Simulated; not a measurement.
InGaN2 as one 4-atom ordering (P3m1) on the wurtzite lattice, relaxed with r2SCAN: 3 runs in a plane-wave code, each a construction of maximally localised Wannier functions. Space group P3m1 (No. 156), trigonal; conventional cell a = 3.359 Å, c = 5.505 Å, 13.45 Å³ an atom. Ga has 4 N at 1.92–2.03 Å; In has 4 N at 2.10–2.18 Å; N has 1 Ga at 1.92 Å and 3 In at 2.10 Å; N has 3 Ga at 2.03 Å and 1 In at 2.18 Å. Values at 0 K without nuclear motion; spin polarisation is off, and the phase may be a hypothetical one.

```
CELL_PARAMETERS angstrom
3.35939 0.00000 0.00000
-1.67969 2.90931 0.00000
0.00000 0.00000 5.50480
ATOMIC_POSITIONS crystal
Ga 0.33333 0.66667 0.00242
In 0.66667 0.33333 0.50027
N 0.33333 0.66667 0.35170
N 0.66667 0.33333 0.89561
```

Windows count from the top of the filled bands; a dash means that no such window was set (without an outer window there is no disentanglement). Rows marked drawn have settings drawn at random (some not listed).

```
functional  SCF mesh  trial orbitals  functions   mesh  window (eV)  frozen (eV)  settings  Ω total (Å²)  Ω invariant (Å²)  largest spread (Å²)  least projectability  interpolation miss of the model's filled bands (eV, to the nearest computed level)
       PBE     9×9×4             N p          6  6×6×4            –            –     drawn         10.90             10.64                 1.89                  0.67                                                                               0.156
    r2SCAN     9×9×4             N p          6  6×6×4            –            –    chosen         10.53             10.30                 1.82                  0.69                                                                               0.129
```

Problem. Estimate from these rows what the further settings give.
```json
{"functional": "PBE", "SCF mesh": "9×9×4", "trial orbitals": "N p (loose tolerance)", "functions": "6", "mesh": "6×6×4", "window (eV)": "–", "frozen (eV)": "–", "settings": "drawn"}
```

Solution.
```csv
functional,SCF mesh,trial orbitals,functions,mesh,window (eV),frozen (eV),settings,Ω total (Å²),Ω invariant (Å²),largest spread (Å²),least projectability,"interpolation miss of the model's filled bands (eV, to the nearest computed level)"
PBE,9×9×4,N p (loose tolerance),6,6×6×4,–,–,drawn,10.90,10.64,1.89,0.67,0.157
```

A dash in the last column means that the miss wasn't evaluated.

Spin-orbit coupling is left out.

Run times: 3 timed runs behind this (inputs of 4 atoms) needed 3.8 to 8.2 s of wall time each, on 4 threads of Arm Neoverse V2. Launch command: `dft run input.yaml --threads 4 --pin off --max-ram 3686MiB --backend cpu --events-out ev --progress --plain --runs-dir out`. The hosts were shared with other jobs. The program was a development build.
